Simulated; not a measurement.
CdTe (wurtzite), relaxed with r2SCAN. Space group P6_3mc (No. 186), hexagonal; a = 4.634 Å, c = 7.596 Å in the conventional setting, 35.32 Å³ an atom. Cd has 4 Te at 2.84 Å; Te has 4 Cd at 2.84 Å.

The axes x, y and z are those of this cell:
```xyz
4
Lattice="4.6341 0.0000 0.0000 -2.3171 4.0133 0.0000 0.0000 0.0000 7.5963" Properties=species:S:1:pos:R:3 pbc="T T T"
Cd    0.0000    2.6755    0.0020
Cd    2.3171    1.3378    3.8002
Te    0.0000    2.6755    2.8466
Te    2.3171    1.3378    6.6448
```

Unstrained: The PBE gap is direct at Γ: 0.696 eV. With r2SCAN the gap is 1.208 eV and direct, at Γ. HSE06 gives a direct gap of 1.548 eV at Γ. Meshes: PBE 6×6×4, r2SCAN 6×6×4, HSE06 6×6×2. Strains are changes of length per length. After each strain the atoms were relaxed again with r2SCAN within the symmetry that the strain leaves, so tilts or polar shifts that break it weren't tested; points keep the names that they have in the unstrained zone. Values at 0 K without nuclear motion; spin polarisation is off, and the phase may be a hypothetical one.

Problem. Estimate what biaxial +5.07 % in x and y, z held does to the gap.

Solution. PBE: the gap goes from 0.696 to 0.367 eV (-0.329 eV); least and direct gap lie within 0.04 eV, so its kind isn't settled; with r2SCAN the top three valence levels at Γ, grouped 2+1 from the top over 65 meV, become 1+2 over 107 meV. r2SCAN: the gap goes from 1.208 to 0.843 eV (-0.365 eV). HSE06: the gap goes from 1.548 to 1.164 eV (-0.384 eV). The r2SCAN energy rises by 47.1 meV an atom.

Problem. Estimate what isotropic +1.98 % on every length does to the gap.

Solution. PBE: the gap goes from 0.696 to 0.519 eV (-0.177 eV); with r2SCAN the top three valence levels at Γ, grouped 2+1 from the top over 65 meV, become 2+1 over 55 meV. r2SCAN: the gap goes from 1.208 to 1.015 eV (-0.193 eV). HSE06: the gap goes from 1.548 to 1.343 eV (-0.205 eV). The r2SCAN energy rises by 14.9 meV an atom.

No spin-orbit coupling is included; it can move band edges with weight on the heavy atoms by tenths of an eV.

The meshes of the hybrids are coarse, so their gaps aren't converged to the digits shown.

The splittings at Γ are without spin-orbit coupling, which regroups them where it is of like size or larger.

Wall time of the runs with 4 atoms in the input: PBE single point (3 runs), 4 to 15 s each; r2SCAN single point (3 runs), 7.7 to 24 s each; HSE06 single point (3 runs), 91 s to 5.3 min each. They ran on 2 to 4 threads of Arm Neoverse N1 or Arm Neoverse V1. Launch command of the longest: `dft run input.yaml --threads 2 --pin off --max-ram 2211MiB --backend cpu --events-out ev --progress --plain --runs-dir out`. The times give a sense of scale, and aren't a controlled comparison. The hosts were shared, so the times are rough. The program was a development build.
